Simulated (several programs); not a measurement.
**Many methods on one cell: GeF2 (2H monolayer)**

GeF2 as a 2H monolayer, relaxed with r2SCAN in the unnamed code, was computed with several methods. In-plane lattice: a = 3.332 Å, b = 3.332 Å, γ = 120.0°; thickness between the outer nuclei 2.45 Å. Ge has 6 F at 2.28 Å; F has 3 Ge at 2.28 Å. Spin-unpolarised throughout. Whether this structure exists isn't addressed.

```yaml
crystal:
  lattice:
    - [3.33206, 0.00000, 0.00000]
    - [-1.66603, 2.88565, 0.00000]
    - [0.00000, 0.00000, 28.02639]
  atoms:
    - { symbol: Ge, position: [0.33333, 0.66667, 0.32113] }
    - { symbol: F, position: [0.66667, 0.33333, 0.36489] }
    - { symbol: F, position: [0.66667, 0.33333, 0.27736] }
```
Periodic in the plane only; c spans the vacuum.

Gaps and times are for a single point on this cell. Times are rough, from shared hosts (AMD EPYC 7R13 Processor; Arm Neoverse V1; NVIDIA H100 80GB HBM3), and each method has its own mesh and cell size. PM6 (MOPAC), PM7 (MOPAC), GFN1-xTB (tblite), GFN2-xTB (tblite) treat a cluster of cells at its zone centre, which samples few k points: where these miss a band edge, the gap comes out too large for that reason alone. Gaps from k meshes are read at a limited set of points (mesh, symmetry points, PBE's band edges), so each method's own least gap may be somewhat smaller. xTB and the PM methods were fitted mostly to molecules, and can miss a solid's gap by electronvolts. Minimal bases can be far off for gaps. Times of the plane-wave ladder aren't listed, since it ran on unlike processors and cards. GLLB-SC's gap includes the derivative discontinuity. d marks a direct gap, i an indirect one (no mark: not told apart), a dash a value that wasn't computed or didn't pass its checks.

```csv
method,kind,gap (eV),atoms computed,processor time
PM7 (MOPAC),semi-empirical,10.82,cluster,–
PM6 (MOPAC),semi-empirical,10.09,cluster,–
GFN1-xTB (tblite),tight binding,2.11,cluster,–
GFN2-xTB (tblite),tight binding,4.99,cluster,–
light PBE (260 eV and a coarse mesh),light plane-wave,2.87 i,3,3.4 s
PBE/single zeta (GPAW),small basis,2.27 i,3,–
LDA,semilocal,2.80 i,3,–
PBE,semilocal,2.84 i,3,–
PBE+SOC,semilocal,2.82 i,3,–
GLLB-SC (GPAW),model potential,4.63,3,–
PBE0,hybrid,4.59 i,3,–
r2SCAN,semilocal,3.08 i,3,–
Hartree-Fock,exact exchange,10.45 i,3,–
HSE06,hybrid,3.85 i,3,–
r2SCAN0,hybrid,4.78 i,3,–
HSE06+SOC,hybrid,3.83 i,3,–
```

Against HSE06 (3.85 eV) and with closed or daggered gaps left aside, the nearest gap at the points sampled is that of HSE06+SOC (-0.02 eV) and the farthest that of PM7 (MOPAC) (+6.97 eV). HSE06 is only a yardstick of convenience, and nearness to it can be luck.

Only the rows marked +SOC include spin-orbit coupling.
